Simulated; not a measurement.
**Si2N2O: a short molecular-dynamics run**

Aim: set Si2N2O (an element-swapped structure, 10 atoms, not relaxed) in motion for 20 steps of 1 fs at constant energy, with velocities drawn for 600 K, and see how temperature, energy and positions respond.

Method: DFT PBE, plane waves, PAW, scalar-relativistic, no spin polarisation.

## Step 1: Starting point

The cell holds 10 atoms (N4O2Si4): a = 5.349 Å, b = 5.349 Å, c = 4.990 Å, α = 90.00°, β = 90.00°, γ = 63.29°.

Structure file:

```cif
data_structure
_symmetry_space_group_name_H-M 'P 1'
_symmetry_Int_Tables_number 1
_cell_length_a 5.3491
_cell_length_b 5.3491
_cell_length_c 4.9900
_cell_angle_alpha 90.000
_cell_angle_beta 90.000
_cell_angle_gamma 63.286
_cell_volume 127.54
loop_
_atom_site_label
_atom_site_type_symbol
_atom_site_fract_x
_atom_site_fract_y
_atom_site_fract_z
_atom_site_occupancy
Si1 Si 0.31400 0.02800 0.63000 1
Si2 Si 0.68600 0.97200 0.13000 1
Si3 Si 0.97200 0.68600 0.63000 1
Si4 Si 0.02800 0.31400 0.13000 1
N1 N 0.33800 0.05200 0.28600 1
N2 N 0.66200 0.94800 0.78600 1
N3 N 0.94800 0.66200 0.28600 1
N4 N 0.05200 0.33800 0.78600 1
O1 O 0.27600 0.72400 0.77000 1
O2 O 0.72400 0.27600 0.27000 1
```

## Step 2: Dynamics

The input, input.yaml:

```yaml
crystal:
  lattice:
    - [4.553828, 2.806252, 0.0]
    - [4.553828, -2.806252, 0.0]
    - [0.0, 0.0, -4.989985]
  atoms:
    - { symbol: Si, position: [0.314, 0.028, 0.63] }
    - { symbol: Si, position: [0.686, 0.972, 0.13] }
    - { symbol: Si, position: [0.972, 0.686, 0.63] }
    - { symbol: Si, position: [0.028, 0.314, 0.13] }
    - { symbol: "N", position: [0.338, 0.052, 0.286] }
    - { symbol: "N", position: [0.662, 0.948, 0.786] }
    - { symbol: "N", position: [0.948, 0.662, 0.286] }
    - { symbol: "N", position: [0.052, 0.338, 0.786] }
    - { symbol: O, position: [0.276, 0.724, 0.77] }
    - { symbol: O, position: [0.724, 0.276, 0.27] }
kpoints:
  mp_grid: { grid: [3, 3, 3] }
magnetization:
  spin_polarized: false
scf:
  occupations: { method: cold, width: 0.15 }
  initial_density: { chi_scale: 0.1 }
  convergence: { dr2_threshold: 0.0001 }
hamiltonian:
  pseudopotentials: { kind: paw }
  xc: pbe
basis:
  ecutwfc: 420
md:
  timestep: 1.0
  n_steps: 20
  ensemble: nve
  temperature: 600.0
  initial_velocities: maxwell_boltzmann
  seed: 63981
total_charge: -1
```

The run is started by

```sh
dft run input.yaml --threads 2 --pin off --max-ram 2560MiB --backend cpu --events-out ev --progress --plain --runs-dir out
```

Output, cut to the lines that bear on the results:

```text
Warning: md: disabling space-group detection — thermal motion breaks the input geometry's symmetry, so no spatial operation reduces the k-mesh or symmetrises the density; time reversal is kept, so that k and −k are solved as one point where they differ and the mesh holds both, and exact [...]
Warning: scf.convergence.dr2_threshold = 1e-4 eV is looser than this run's default, which is 1e-7 eV or tighter. The error in the forces grows as the threshold's square root, so leave the key out unless less accurate forces are enough
Warning: RAYON_NUM_THREADS=2 ignored (pool sized by the plan → 2); use --threads N
[...]
Pseudopotentials: kind: paw
Pseudopotential: Si, paw, valence charge 4, recommended cutoff 420 eV (normal), Si.paw
Pseudopotential: N, paw, valence charge 5, recommended cutoff 420 eV (normal), N.paw
Pseudopotential: O, paw, valence charge 6, recommended cutoff 420 eV (normal), O.paw
Functional definition: PBE
[...]
Crystal: 10 atoms, lattice volume = 127.536 Å³
Basis set: ecut = 420 eV, 2503 PW (Γ), exchange–correlation on 72×72×72 points (8 copies of the dense FFT grid, shifted against one another)
Bands: 35, of which v1, the nominal top of the filled ones, is band 25 counted from 1 (24 counted from 0)
Symmetry: 1 space group operations
k-points: 14 of 27 (time reversal used)
[...]
SCF iter   1: F=—  HF=-5217.663576 eV  |F-HF|=—  |Δ(HF+E_count)|=         —  Δρ=1.15e-1  dr2=1.92e1  ethr=3.10e-3  ⟨swp⟩=6.1  Hψ=2400  notcnv=0
[...]
md step     0: t =     0.00 fs  T =   600.0 K  F+E_penalty+E_count = -5212.76081048 eV  E_kin = 0.698004 eV  conserved = -5212.06280648 eV  (8 SCF iters)
[...]
md step     5: t =     5.00 fs  T =   846.0 K  F+E_penalty+E_count = -5213.04757425 eV  E_kin = 0.984229 eV  conserved = -5212.06334517 eV  (3 SCF iters)
[...]
md step     6: t =     6.00 fs  T =   918.0 K  F+E_penalty+E_count = -5213.13148304 eV  E_kin = 1.067918 eV  conserved = -5212.06356493 eV  (2 SCF iters)
SCF iter   1: F=—  HF=-5213.217037 eV  |F-HF|=—  |Δ(HF+E_count)|=         —  Δρ=1.61e-4  dr2=2.80e-5  ethr=2.04e-6  ⟨swp⟩=2.2  Hψ=844  notcnv=0  defer=29
```

## Step 3: The log goes on

Output, continued, cut to the lines that bear on the results:

```text
[...]
SCF iter   2: F=-5213.217029 eV  HF=-5213.217035 eV  |F-HF|=5.82e-6  |Δ(HF+E_count)|=   1.77e-6  S|Δr|=    0.00e0  Δρ=7.80e-5  dr2=8.82e-6  ethr=5.71e-8  ⟨swp⟩=4.0  Hψ=1505  notcnv=0
[...]
md step     7: t =     7.00 fs  T =   991.3 K  F+E_penalty+E_count = -5213.21702928 eV  E_kin = 1.153228 eV  conserved = -5212.06380125 eV  (2 SCF iters)
[...]
md step    10: t =    10.00 fs  T =  1188.5 K  F+E_penalty+E_count = -5213.44702083 eV  E_kin = 1.382639 eV  conserved = -5212.06438182 eV  (4 SCF iters)
[...]
md step    13: t =    13.00 fs  T =  1296.9 K  F+E_penalty+E_count = -5213.57345533 eV  E_kin = 1.508766 eV  conserved = -5212.06468918 eV  (3 SCF iters)
[...]
md step    16: t =    16.00 fs  T =  1293.1 K  F+E_penalty+E_count = -5213.56852479 eV  E_kin = 1.504338 eV  conserved = -5212.06418646 eV  (2 SCF iters)
[...]
Free energy (F): -5213.491276 eV
[...]
E sigma→0 (E₀):  -5213.486778 eV
Entropy (-TS):   -0.013495 eV (-1.350 meV/atom)
Fermi energy:    9.599678 eV
[...]
--- Forces (eV/Å), atoms counted from 1 ---
  atom   1  Si     4.35863426    -0.70987499     0.80334865
  atom   2  Si    -2.79810909     1.34531225     1.03626820
  atom   3  Si    -2.28669186    -2.28032499     1.23127152
  atom   4  Si     2.85096095     1.21554758     1.61133449
  atom   5  N      0.32036127    -0.67853892    -1.27699055
  atom   6  N     -0.26136627     1.73326363    -0.17958715
  atom   7  N      0.58943445    -1.07994763    -1.48352633
  atom   8  N     -0.75839304     0.53348890    -1.42917966
[...]
--- MD trajectory: 20 steps, t = 0.0 → 20.0 fs ---
  final state: T = 1228.1 K   F+E_penalty+E_count = -5213.49127603 eV   E_kin = 1.428731 eV
  conserved energy: peak-to-peak 2.144e-3 eV (2.144e-4 eV/atom) over 20.0 fs
```

It took 60 s on 2 threads of an Arm CPU, shared host; peak memory 0.38 GiB.

## Step 4: Frames and traces

The trajectory, every 2 steps (energies from step 0); msd is the mean square displacement from the start, the centre of mass held:

```tsv
time (fs)	T (K)	potential energy change (meV/atom)	total energy change (meV/atom)	msd O (Å²)	msd N (Å²)	msd Si (Å²)
0.0	600	0.0	0.00	0.000	0.000	0.000
2.0	667	-7.8	-0.01	0.000	0.001	0.000
4.0	778	-20.8	-0.03	0.002	0.002	0.000
6.0	918	-37.1	-0.08	0.005	0.005	0.001
8.0	1063	-54.0	-0.12	0.010	0.008	0.003
10.0	1189	-68.6	-0.16	0.019	0.012	0.005
12.0	1274	-78.5	-0.18	0.032	0.015	0.007
14.0	1307	-82.4	-0.18	0.049	0.018	0.010
16.0	1293	-80.8	-0.14	0.072	0.021	0.014
18.0	1254	-76.1	-0.06	0.100	0.023	0.017
20.0	1228	-73.0	0.03	0.132	0.024	0.020
```

time (fs), T (K) and a bar:
```
      0.0        600 
      1.0        627 #
      2.0        667 ###
      3.0        718 #####
      4.0        778 ########
      5.0        846 ##########
      6.0        918 #############
      7.0        991 #################
      8.0       1063 ####################
      9.0       1130 ######################
     10.0       1189 #########################
     11.0       1237 ###########################
     12.0       1274 #############################
     13.0       1297 ##############################
     14.0       1307 ##############################
     15.0       1305 ##############################
     16.0       1293 #############################
     17.0       1275 #############################
     18.0       1254 ############################
     19.0       1237 ###########################
     20.0       1228 ###########################
```

## Step 5: Snapshots as a file

Positions (Å) and forces (eV/Å):

```xyz
10
Lattice="4.554 2.806 0.000 4.554 -2.806 0.000 0.000 0.000 -4.990" Properties=species:S:1:pos:R:3:forces:R:3 pbc="T T T" time_fs=2.0 T=667 dE=-0.0779
Si    1.552    0.805   -3.138   -1.409    1.144   -2.284
Si    7.552   -0.806   -0.662    1.354   -1.151   -1.936
Si    7.553    0.812   -3.144    1.536    0.813   -1.878
Si    1.553   -0.801   -0.650   -1.411   -1.294   -1.551
N     1.755    0.806   -1.426    1.180   -0.116    0.859
N     7.334   -0.819   -3.943   -1.073    0.546    1.209
N     7.327    0.821   -1.413   -0.885   -0.427    0.507
N     1.796   -0.809   -3.905    0.784    0.403    0.446
O     4.560   -1.273   -3.853    0.041   -2.098    2.370
O     4.558    1.256   -1.330   -0.113    2.180    2.259
10
Lattice="4.554 2.806 0.000 4.554 -2.806 0.000 0.000 0.000 -4.990" Properties=species:S:1:pos:R:3:forces:R:3 pbc="T T T" time_fs=5.0 T=846 dE=-0.2868
Si    1.541    0.811   -3.135   -1.022    0.924   -2.419
Si    7.558   -0.814   -0.687    0.912   -0.889   -1.616
Si    7.561    0.829   -3.148    1.459    0.104   -1.405
Si    1.544   -0.802   -0.656   -1.068   -1.252   -0.826
N     1.731    0.811   -1.421    1.262   -0.034    0.713
N     7.333   -0.841   -3.967   -1.067    0.880    1.429
N     7.316    0.847   -1.390   -0.591   -0.695    0.020
N     1.831   -0.817   -3.879    0.242    0.789   -0.186
O     4.569   -1.306   -3.859    0.098   -1.859    2.272
O     4.564    1.264   -1.294   -0.225    2.032    2.019
10
Lattice="4.554 2.806 0.000 4.554 -2.806 0.000 0.000 0.000 -4.990" Properties=species:S:1:pos:R:3:forces:R:3 pbc="T T T" time_fs=8.0 T=1063 dE=-0.5397
Si    1.527    0.820   -3.139   -0.375    0.634   -2.157
Si    7.566   -0.824   -0.717    0.271   -0.516   -1.076
Si    7.574    0.845   -3.158    1.262   -0.677   -0.706
Si    1.531   -0.807   -0.664   -0.550   -1.047   -0.153
N     1.714    0.815   -1.411    1.207   -0.038    0.327
N     7.324   -0.857   -3.982   -0.994    1.087    1.268
N     7.301    0.869   -1.367   -0.243   -0.910   -0.446
N     1.866   -0.820   -3.853   -0.397    1.234   -0.765
O     4.579   -1.349   -3.853    0.091   -1.498    2.011
O     4.569    1.284   -1.247   -0.274    1.729    1.699
10
Lattice="4.554 2.806 0.000 4.554 -2.806 0.000 0.000 0.000 -4.990" Properties=species:S:1:pos:R:3:forces:R:3 pbc="T T T" time_fs=10.0 T=1189 dE=-0.6862
Si    1.516    0.827   -3.146    0.215    0.387   -1.787
Si    7.572   -0.832   -0.739   -0.245   -0.203   -0.622
Si    7.585    0.855   -3.165    1.031   -1.202   -0.210
Si    1.521   -0.812   -0.670   -0.115   -0.790    0.259
N     1.706    0.818   -1.404    1.107   -0.092   -0.006
N     7.315   -0.864   -3.988   -0.892    1.207    1.012
N     7.290    0.880   -1.353   -0.008   -1.033   -0.712
N     1.889   -0.817   -3.838   -0.800    1.489   -1.095
O     4.585   -1.382   -3.842    0.000   -1.176    1.739
O     4.571    1.302   -1.211   -0.287    1.410    1.423
10
Lattice="4.554 2.806 0.000 4.554 -2.806 0.000 0.000 0.000 -4.990" Properties=species:S:1:pos:R:3:forces:R:3 pbc="T T T" time_fs=12.0 T=1274 dE=-0.7854
Si    1.506    0.834   -3.155    0.959    0.112   -1.303
Si    7.578   -0.841   -0.762   -0.816    0.144   -0.145
Si    7.597    0.864   -3.173    0.648   -1.654    0.238
Si    1.512   -0.818   -0.676    0.393   -0.433    0.636
N     1.702    0.821   -1.396    0.968   -0.183   -0.367
N     7.304   -0.868   -3.992   -0.763    1.329    0.735
N     7.279    0.888   -1.341    0.214   -1.137   -0.955
N     1.910   -0.811   -3.826   -1.102    1.629   -1.323
O     4.592   -1.418   -3.827   -0.199   -0.800    1.386
O     4.573    1.323   -1.171   -0.300    0.994    1.096
10
Lattice="4.554 2.806 0.000 4.554 -2.806 0.000 0.000 0.000 -4.990" Properties=species:S:1:pos:R:3:forces:R:3 pbc="T T T" time_fs=15.0 T=1305 dE=-0.8219
Si    1.494    0.846   -3.172    2.323   -0.312   -0.465
Si    7.585   -0.853   -0.796   -1.719    0.675    0.478
Si    7.616    0.872   -3.183   -0.239   -2.120    0.762
Si    1.498   -0.828   -0.682    1.317    0.221    1.127
N     1.701    0.824   -1.386    0.726   -0.366   -0.831
N     7.283   -0.867   -3.993   -0.553    1.505    0.331
N     7.264    0.895   -1.328    0.475   -1.227   -1.233
N     1.934   -0.793   -3.815   -1.272    1.539   -1.487
O     4.601   -1.476   -3.800   -0.707   -0.171    0.722
O     4.574    1.360   -1.107   -0.350    0.256    0.595
10
Lattice="4.554 2.806 0.000 4.554 -2.806 0.000 0.000 0.000 -4.990" Properties=species:S:1:pos:R:3:forces:R:3 pbc="T T T" time_fs=18.0 T=1254 dE=-0.7615
Si    1.489    0.857   -3.190    3.710   -0.638    0.367
Si    7.586   -0.863   -0.829   -2.494    1.132    0.895
Si    7.635    0.874   -3.192   -1.429   -2.296    1.096
Si    1.489   -0.838   -0.685    2.308    0.872    1.481
N     1.704    0.824   -1.382    0.472   -0.564   -1.157
N     7.259   -0.857   -3.992   -0.359    1.660   -0.001
N     7.251    0.894   -1.322    0.595   -1.189   -1.411
N     1.952   -0.766   -3.814   -1.060    1.042   -1.481
O     4.606   -1.534   -3.768   -1.298    0.448    0.007
O     4.573    1.398   -1.039   -0.443   -0.469    0.204
10
Lattice="4.554 2.806 0.000 4.554 -2.806 0.000 0.000 0.000 -4.990" Properties=species:S:1:pos:R:3:forces:R:3 pbc="T T T" time_fs=20.0 T=1228 dE=-0.7305
Si    1.492    0.863   -3.202    4.359   -0.710    0.803
Si    7.583   -0.867   -0.850   -2.798    1.345    1.036
Si    7.645    0.871   -3.196   -2.287   -2.280    1.231
Si    1.487   -0.843   -0.685    2.851    1.216    1.611
N     1.708    0.823   -1.383    0.320   -0.679   -1.277
N     7.241   -0.844   -3.991   -0.261    1.733   -0.180
N     7.245    0.890   -1.323    0.589   -1.080   -1.484
N     1.959   -0.744   -3.818   -0.758    0.533   -1.429
O     4.605   -1.572   -3.746   -1.506    0.773   -0.372
O     4.571    1.422   -0.993   -0.504   -0.852    0.058
```

## Step 6: Summary of results

| quantity | value |
| --- | --- |
| length | 20 steps of 1 fs |
| temperature, first and last step | 600 and 1228 K |
| temperature, second half | mean 1263 K, from 1189 to 1307 K |
| potential energy, second half | -77 meV/atom from the start |
| largest change of the total energy | 0.19 meV/atom |
| mean square displacement, second half | O 0.066, N 0.019, Si 0.012 Å² |

**Reading.** The temperature starts at 600 K and averages 1263 K in the second half, where it ranges from 1189 to 1307 K; the start was no minimum (force components up to 2.4 eV/Å), and the potential energy that it sheds (77 meV/atom) turns into motion. The total energy strays from its start by at most 0.19 meV/atom, 0.2 % of the mean kinetic energy, so a step of 1 fs is short enough over this time. The farthest move is 0.39 Å, against a mean nearest distance of 1.7 Å at the start: no atom has changed site so far. Settings off the usual here: scf.initial_density.chi_scale, scf.convergence.dr2_threshold, total_charge; they were drawn at random, not all are sound, and the numbers needn't be the system's own. 20 fs on 10 atoms is far too short and small for converged averages.
